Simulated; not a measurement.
Input

```yaml
crystal:
  lattice:
    - [0.0, 3.6364295308, 3.6364295308]
    - [3.6364295308, 0.0, 3.6364295308]
    - [3.6364295308, 3.6364295308, 0.0]
  atoms:
    - { symbol: Cs, position: [0.0, 0.0, 0.0] }
hamiltonian:
  xc: lda
  pseudopotentials:
    kind: paw
    paw:
      Cs: "pseudopotentials/Cs.paw"
basis:
  ecutwfc: 420
  fft_grid_basis: typed
kpoints:
  mp_grid: { grid: [12, 12, 12], shift: [0, 0, 0] }
magnetization:
  spin_polarized: false
scf:
  occupations: { method: fermi_dirac, width: 0.1 }
```

Terminal output

```
Warning: the record states the generating functional pbe (its physics header spells it `PBE`), which answers neither for hamiltonian.xc's functional nor for the lda family's — results may be inconsistent (PPs are generated against a specific XC)
Engine: dft, aarch64-unknown-linux-gnu
Pseudopotentials: kind: paw
Pseudopotential: Cs, paw, valence charge 9, recommended cutoff 420 eV (normal) 
Functional definition: SPW92
  exchange = slater_x
  correlation = pw_c
Crystal: 1 atoms, lattice volume = 96.174 Å³
Basis set: ecut = 420 eV, 1893 PW (Γ)
Bands: 9, of which v1, the nominal top of the filled ones, is band 5 counted from 1 (4 counted from 0)
Symmetry: 48 space group operations
Space group: Fm-3m (ITA 225), of the structure as read, at distance tolerance 4.6e-5 Å
k-points: 72 of 1728
Non-local potential: Cs, projectors of the file, l = 0: 3, l = 1: 2, l = 2: 2, l = 3: 2
PAW form: soft (Blöchl's): semilocal exchange-correlation on the pseudo side does not see the compensation charge
PAW frozen core: Cs, regenerated for the run's functional, and the local potential with it (the file was generated under x = pbe(κ = 0.804, μ = 0.2195149727645171), c = pbe(β = 0.06672455060314922))
PAW one-centre angular grid: Cs, 194 points (default); XC on 64 Gauss nodes
Initial density: superposition of atomic densities (neutral atoms: chi_scale 0, normalization atom), corrected by the library's trained network
Initial wavefunctions: pseudopotential atomic-orbital guess
Functional: x = slater, c = lda
SCF iter   1: F=—  HF=-5504.887804 eV  |F-HF|=—  |Δ(HF+E_count)|=         —  Δρ=2.13e-3  dr2=2.79e-3  ethr=1.77e-3  ⟨swp⟩=5.9  Hψ=5286  notcnv=0
SCF iter   2: F=—  HF=-5504.887053 eV  |F-HF|=—  |Δ(HF+E_count)|=   7.51e-4  Δρ=1.14e-3  dr2=8.74e-4  ethr=3.10e-5  ⟨swp⟩=2.8  Hψ=1544  notcnv=0
SCF iter   3: F=—  HF=-5504.887025 eV  |F-HF|=—  |Δ(HF+E_count)|=   2.80e-5  Δρ=1.86e-4  dr2=6.88e-5  ethr=9.72e-6  ⟨swp⟩=2.7  Hψ=951  notcnv=0
SCF iter   4: F=—  HF=-5504.887055 eV  |F-HF|=—  |Δ(HF+E_count)|=   2.95e-5  Δρ=7.24e-5  dr2=1.21e-5  ethr=7.65e-7  ⟨swp⟩=1.5  Hψ=686  notcnv=0
SCF iter   5: F=—  HF=-5504.887058 eV  |F-HF|=—  |Δ(HF+E_count)|=   3.31e-6  Δρ=2.83e-5  dr2=1.69e-6  ethr=1.34e-7  ⟨swp⟩=1.5  Hψ=686  notcnv=0
SCF iter   6: F=-5504.887059 eV  HF=-5504.887059 eV  |F-HF|=2.00e-8  |Δ(HF+E_count)|=   3.23e-7  Δρ=4.16e-6  dr2=2.45e-8  ethr=1.11e-9  ⟨swp⟩=2.0  Hψ=1742  notcnv=0
SCF 1 converged in 6 iterations: F = -5504.887059 eV  dr2 = 2.45e-8
SCF converged after 6 iterations
Free energy (F): -5504.887059 eV
Harris-Foulkes:  -5504.887059 eV  (|F-HF|=2.00e-8)
Internal energy: -5504.845676 eV  (E = F + TS)
E sigma→0 (E₀):  -5504.866368 eV
Entropy (-TS):   -0.041382 eV (-41.382 meV/atom)
Fermi energy:    2.804845 eV
--- Per-component energies (eV) ---
  E_band       = -86.035907
  E_kinetic    = 141.285593
  E_local      = -362.232445  (includes V_loc(G=0)·N_el)
  E_nonlocal   = 32.775547
  E_hartree    = 125.151878
  E_xc         = -171.435597
  E_vxc        = -124.820157  (∫ρ·V_xc dr)
  E_paw        = -4903.016832  (= ΣΔE_a)
  E_vpaw       = -23.346065  (= ΣTr[D̂ρ^β])
  E_aug_tail   = -0.000001  (compensation charges beyond the density's cutoff)
  E_ewald      = -367.644376
  E_core_change = 0.270556  (= ΣΔE_core)
  E_smearing   = -0.041382  (= −TS)
  E_closure    = 0.000000  (closes the sum)
  Σ components = -5504.887059   (vs F -5504.887059, Δ=0.00e0)
```

Timing: the run behind this took 1.7 s on 2 threads (processor not recorded). The program was a development build.
